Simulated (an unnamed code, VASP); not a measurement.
One calculation of InGaP2, two programs

INCAR

```
SYSTEM = InGaP2
PREC     = Accurate       ! precision mode
ENCUT    = 520            ! plane-wave cutoff, eV
EDIFF    = 1E-7           ! SCF threshold, eV
ISMEAR   = 0              ! smearing method
SIGMA    = 0.01           ! smearing width, eV
LREAL    = .False.        ! projectors in reciprocal space
LASPH    = .True.         ! aspherical terms in the spheres
NELM     = 100            ! most SCF steps
ALGO     = Normal         ! electronic algorithm
ISIF     = 2              ! what is computed and relaxed
LWAVE    = .False.        ! write WAVECAR
LCHARG   = .False.        ! write CHGCAR
GGA      = PE             ! functional
NBANDS   = 26             ! bands
```

File KPOINTS:

```
regular mesh
0
Gamma
  4 4 4
  0 0 0
```

File POSCAR:

```
InGaP2
1.0
    4.0043302189      0.0000000000      0.0000000000
    0.0000000000      4.0043302189      0.0000000000
    0.0000000000      0.0000000000      5.7125965203
Ga P In
1 2 1
Direct
    0.0000000000      0.0000000000      0.0000000000
    0.0000000000      0.5000000000      0.2286480184
    0.5000000000      0.0000000000      0.7713519816
    0.5000000000      0.5000000000      0.5000000000
```

Input for the unnamed code:

```yaml
crystal:
  lattice:
    - [4.0043302189, 0.0, 0.0]
    - [0.0, 4.0043302189, 0.0]
    - [0.0, 0.0, 5.7125965203]
  atoms:
    - { symbol: Ga, position: [0.0, 0.0, 0.0] }
    - { symbol: P, position: [0.0, 0.5, 0.2286480184] }
    - { symbol: In, position: [0.5, 0.5, 0.5] }
    - { symbol: P, position: [0.5, 0.0, 0.7713519816] }
kpoints:
  mp_grid: { grid: [4, 4, 4] }
hamiltonian:
  xc: pbe
scf:
  occupations: { method: fixed }
  n_extra_bands: 5
output:
  forces: true
  stress: true
  eigenvalues: true
```

The cell was built by a generator and needn't be a form met in nature.

Alike in both runs: task single point; functional PBE; k mesh 4 × 4 × 4; no spin polarisation.

```csv
,VASP,unnamed code
version,VASP 6.6.1,unnamed code
potentials or method,"VASP PAW PBE potentials, release 64 (Ga_d, P, In_d)","plane waves, PAW"
plane-wave cutoff (eV),520,420
occupations,"gaussian, width 0.01 eV",fixed
valence electrons in the cell,36,36
```

|  | VASP | unnamed code | unnamed code less VASP |
| --- | --- | --- | --- |
| gap on the k mesh at the Fermi level (eV) | 0.91 | 0.92 | +0.004 |
| pressure (GPa) | 2.0 | 2.1 | +0.05 |
| largest component of the traceless stress (GPa) | 0.45 | 0.45 | -0.002 |
| rms of the force components (eV/Å) | 0.002 | 0.003 | +0.0016 |

Caveats: spin-orbit coupling is left out, which moves the levels of the heavy elements. A k mesh can miss the band edges.

Time and hardware:

- unnamed code: 0.98 s of wall time on 4 threads (processor not recorded), started by `dft run input.yaml --threads 4 --pin off --max-ram 3686MiB --backend cpu --events-out ev --progress --plain --runs-dir out`.

Each run was timed once on a host shared with other jobs, which can slow it. A time includes anything else that the run computed. The unnamed code was a development build.
